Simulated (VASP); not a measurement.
# Al: surface energy

Al, slab, 8 atoms in the cell. PBE; PAW potentials Al (PBE set).

Crystal: Al, Fm-3m; Vacuum (Å): 12; k-point spacing in the plane (1/Å): 0.25; Face: (1 0 0); Atomic planes: 8; Free planes on each face: all; Starting cell: bulk cell relaxed first with the same functional.

## Input

INCAR.step1:
```
  PREC = Accurate
  ENCUT = 360
  EDIFF = 1E-7
  ISMEAR = 1
  SIGMA = 0.1
  LREAL = F
  LASPH = T
  ALGO = Normal
  NELM = 120
  LWAVE = F
  LCHARG = F
  GGA = PE
  KPAR = 4
```

INCAR.step3, as INCAR.step1 but for:
```
+ LVHAR = T
+ LVACPOTAV = T
+ LDIPOL = T
+ IDIPOL = 3
+ DIPOL = 0.5 0.5 0.5
+ IBRION = 2
+ NSW = 80
+ EDIFFG = -0.005
+ ISIF = 2
```

KPOINTS.step1:
```
Automatic mesh
0
Gamma
  9 9 26
  0 0 0
```

KPOINTS.step2:
```
Automatic mesh
0
Gamma
  9 9 1
  0 0 0
```

POSCAR.step1:
```
Al
1.0
    2.8571512556      0.0000000000      0.0000000000
    0.0000000000      2.8571512556      0.0000000000
    1.4285756278      1.4285756278      2.0203110277
Al
1
Direct
    0.0000000000      0.0000000000      0.0000000000
```

POSCAR.step2:
```
Al
1.0
    2.8571512556      0.0000000000      0.0000000000
    0.0000000000      2.8571512556      0.0000000000
    0.0000000000      0.0000000000     26.1421771928
Al
8
Direct
    0.2500000000      0.2500000000      0.2295141662
    0.7500000000      0.7500000000      0.3067958329
    0.2500000000      0.2500000000      0.3840774998
    0.7500000000      0.7500000000      0.4613591666
    0.2500000000      0.2500000000      0.5386408334
    0.7500000000      0.7500000000      0.6159225002
    0.2500000000      0.2500000000      0.6932041671
    0.7500000000      0.7500000000      0.7704858338
```

Commands (each step's output is kept before the next begins):
```
cat potpaw_PBE.64/Al/POTCAR > POTCAR
cp INCAR.step1 INCAR
cp KPOINTS.step1 KPOINTS
cp POSCAR.step1 POSCAR
mpirun -np 4 vasp_std > vasp.out
rm WAVECAR CHG
cp KPOINTS.step2 KPOINTS
cp POSCAR.step2 POSCAR
mpirun -np 4 vasp_std > vasp.out
rm WAVECAR CHG
cp INCAR.step3 INCAR
mpirun -np 4 vasp_std > vasp.out
```

## Result

- Surface energy (J/m²): 0.94
- Surface energy, atoms not relaxed (J/m²): 0.95
- Work function, upper and lower face (eV): 4.19, 4.19

Work function: 4.19 eV on both faces.

Spacings from the top against the bulk: +0.4 %, -0.3 %, -2.4 %.

VASP 6.6.1 took 114 s on 4 cores (Intel Xeon Platinum 8488C (Sapphire Rapids)), a shared host.
